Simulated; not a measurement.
# Strain and the gap of CsCl (zincblende)

CsCl (zincblende), relaxed with r2SCAN. Space group F-43m (No. 216), cubic; a = 7.811 Å in the conventional setting, 59.58 Å³ an atom. Cs has 4 Cl at 3.38 Å; Cl has 4 Cs at 3.38 Å.

The axes x, y and z are those of this cell:
```yaml
crystal:
  lattice:
    - [0.00000, 3.90564, 3.90564]
    - [3.90564, 0.00000, 3.90564]
    - [3.90564, 3.90564, 0.00000]
  atoms:
    - { symbol: Cs, position: [0.00000, 0.00000, 0.00000] }
    - { symbol: Cl, position: [0.25000, 0.25000, 0.25000] }
```

Unstrained: The PBE gap is indirect, 4.331 eV (W to Γ), below the direct gap of 4.558 eV at Γ. With r2SCAN the valence top lies at W and the conduction bottom at Γ, 4.934 eV higher; the smallest vertical gap, at Γ, is 5.160 eV. With HSE06 the valence top lies at W and the conduction bottom at Γ, 5.514 eV higher; the smallest vertical gap, at Γ, is 5.752 eV. Meshes: PBE 6×6×6, r2SCAN 6×6×6, HSE06 4×4×4. Strains are changes of length per length. After each strain the atoms were relaxed again with r2SCAN in this cell and within any symmetry left, so distortions that break it or need a larger cell weren't tested; points keep the names that they have in the unstrained zone. All values are calculated for a non-magnetic cell, which may be hypothetical.

Changes of the least gap in eV (an overlap counts as a negative gap):

| strain | volume change (%) | space group | PBE | r2SCAN | HSE06 | energy rise, r2SCAN (meV/atom) |
| --- | --- | --- | --- | --- | --- | --- |
| uniaxial +4.09 % along [111] | +4.1 | R3m | -0.064 | -0.046 | -0.067 | 4.2 |
| biaxial +4.25 % in x and y, z held | +8.7 | I-4m2 | -0.136 | -0.100 | -0.143 | 12.2 |
| epitaxial -4.56 % in the plane normal to [111], free normal strain +5.24 % | -4.1 | R3m | +0.030 | +0.016 | +0.034 | 5.6 |

Uniaxial +4.09 % along [111], other directions held. HSE06: the gap goes from 5.514 to 5.446 eV (-0.067 eV). Stress change with r2SCAN, compression positive: xx -0.33, yy -0.33, zz -0.33, xy -0.06, xz -0.06, yz -0.06 GPa.

Biaxial +4.25 % in x and y, z held. HSE06: the gap goes from 5.514 to 5.370 eV (-0.143 eV). Stress change with r2SCAN, compression positive: xx -0.62, yy -0.62, zz -0.56 GPa.

Epitaxial -4.56 % in the plane normal to [111], free normal strain +5.24 %. HSE06: the gap goes from 5.514 to 5.547 eV (+0.034 eV). Stress change with r2SCAN, compression positive: xx +0.28, yy +0.28, zz +0.28, xy -0.12, xz -0.12, yz -0.12 GPa.

The runs are scalar-relativistic, without spin-orbit coupling.

The meshes of the hybrids are coarse, so their gaps aren't converged to the digits shown.

For some runs the program warns that the potential is rough where the density is thin, which bears on the empty states there.

Wall time of the runs with 2 atoms in the input: PBE single point (4 runs), 0.88 to 1.1 s each; r2SCAN single point (4 runs), 2.1 to 2.8 s each; HSE06 single point (4 runs), 18 to 26 s each. They ran on 4 threads of Arm Neoverse V1 (where recorded). Launch command of the longest: `dft run input.yaml --threads 4 --pin off --max-ram 4608MiB --backend cpu --events-out ev --progress --plain --runs-dir out`. This isn't a like-for-like benchmark. Some hosts were shared with other jobs. The program was a development build.
